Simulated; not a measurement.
## Al3O2: competing structures

Level of theory: DFT PBE, scalar-relativistic, plane waves, PAW. All cells share a 420 eV cutoff and Γ-centred k meshes spaced at most about 0.3 Å⁻¹ (about 0.25 or finer for metals, 2π included). No spin polarisation.

The zero of energy is the elements' standard structures at the same level (O₂ as a molecule); no fitted shifts are applied.

Temperature and zero-point effects are left out. Larger cells and other orderings weren't all tried, so the list isn't exhaustive. No dispersion correction is applied, so the spacing and binding between layers, chains or molecules are poorly described (P-3m1, R32, P4/mmm at 13.7 Å³/atom), and this can change margins and order among such cells. In P-3m1, R32, R-3m at 14.6 Å³/atom, R-3m at 15.6 Å³/atom, P4/mmm at 13.7 Å³/atom and others an odd number of electrons in the primitive cell allows no gap without spin; a larger cell or a magnetic state could open one.

Invented guesses were relaxed alike, and ends that match in structure were merged. ΔE counts from the first row. Coordination counts O atoms around Al (those within 1.25 times the shortest such distance or 1.15 times the sum of covalent radii; the shortest distance is added where it is long for a bond; a slash parts the counts of unlike sites). The ends were matched against large subsets of the Crystallography Open Database and the Materials Project, so a missing match doesn't prove that a structure is unreported.

| # | reached from | type and space group | atoms | Å³/atom | coordination | ΔE (meV/atom) | gap on mesh (eV) | in databases |
| --- | --- | --- | --- | --- | --- | --- | --- | --- |
| 1 | Pm2O3 type (P-3m1) | P-3m1 (No. 164) | 5 | 14.0 | Al 3/6 from 3.5 Å | 0 | 0.00 | no match |
| 2 | Ni3S2 type (R32) | R32 (No. 155) | 5 | 15.5 | Al 2 | 521 | 0.00 | no match |
| 3 | random cell | R-3m (No. 166) | 5 | 14.6 | Al 2 | 738 | 0.00 | no match |
| 4 | Li3Al2 type (R-3m) | R-3m (No. 166) | 5 | 15.6 | Al 1/6 from 2.5 Å | 1217 | 0.00 | no match |
| 5 | random cell | P4/mmm (No. 123) | 5 | 13.7 | Al 2/4 from 2.6 Å | 1362 | 0.00 | no match |
| 6 | random cell | Pm-3m (No. 221) | 5 | 14.9 | Al 2 | 1778 | 0.00 | no match |
| 7 | Zr3Cd2 type (Pmmm), changed on relaxing | P4/mmm (No. 123) | 5 | 16.9 | Al 2 from 2.4 Å/4+8 from 3.4 Å | 2175 | 0.00 | no match |

The lowest: Space group P-3m1 (No. 164), trigonal, a = 2.933 Å, c = 9.393 Å. Around Al on a site of symmetry 3m lie 3 O at 1.83 Å and 9 Al at 2.88–2.93 Å; around Al on a site of symmetry -3m lie 12 Al at 2.88–2.93 Å; O is surrounded by 3 Al at 1.83 Å. Its energy over the elements is −1.76 eV/atom. Whether it is stable depends on the other phases of the system, which aren't compared here. An observed structure of this formula, if there is one, may be missing.

```
Al O
1.0
     2.93344    0.00000    0.00000
    -1.46672    2.54044    0.00000
     0.00000    0.00000    9.39294
Al O
3 2
Direct
  0.33333 0.66667 0.25160
  0.00000 0.00000 0.50000
  0.66667 0.33333 0.74840
  0.66667 0.33333 0.17784
  0.33333 0.66667 0.82216
```

The second: Space group R32 (No. 155), trigonal, a = 5.302 Å, c = 9.534 Å. Al has 2 O at 1.84 Å; around O lie 3 Al at 1.84 Å. Counting O atoms around Al, the first has Al 3/6 from 3.5 Å and the second has Al 2. Cells relaxed within their symmetry can be saddle points. Some candidate types were left out of the draw beforehand, so a known form may be missing.

The lowest cell is best read as a slab of aluminium with oxidised faces, not as a uniform suboxide. Three close-packed Al layers keep an fcc-like stacking, the middle one has only Al neighbours, and O caps the outer two in threefold hollows. Oxygen can fill its 2p shell with only part of the aluminium valence electrons, and the remainder stays in delocalised Al–Al bonding. The second cell has the same threefold O coordination and nearly the same Al–O distance, yet lies 521 meV/atom higher. This suggests that the preference comes less from the individual Al–O bonds than from how well the arrangement accommodates the surplus electrons. Compactness alone doesn't set the order, since the densest cell, at 13.7 Å³/atom, ranks only fifth.

The negative energy over the elements mainly reflects the strength of Al–O bonding and doesn't establish a stable subvalent oxide. Given the well-known stability of corundum, separation into aluminium and Al2O3 is the probable outcome, and the segregation already visible within the best cell points the same way.
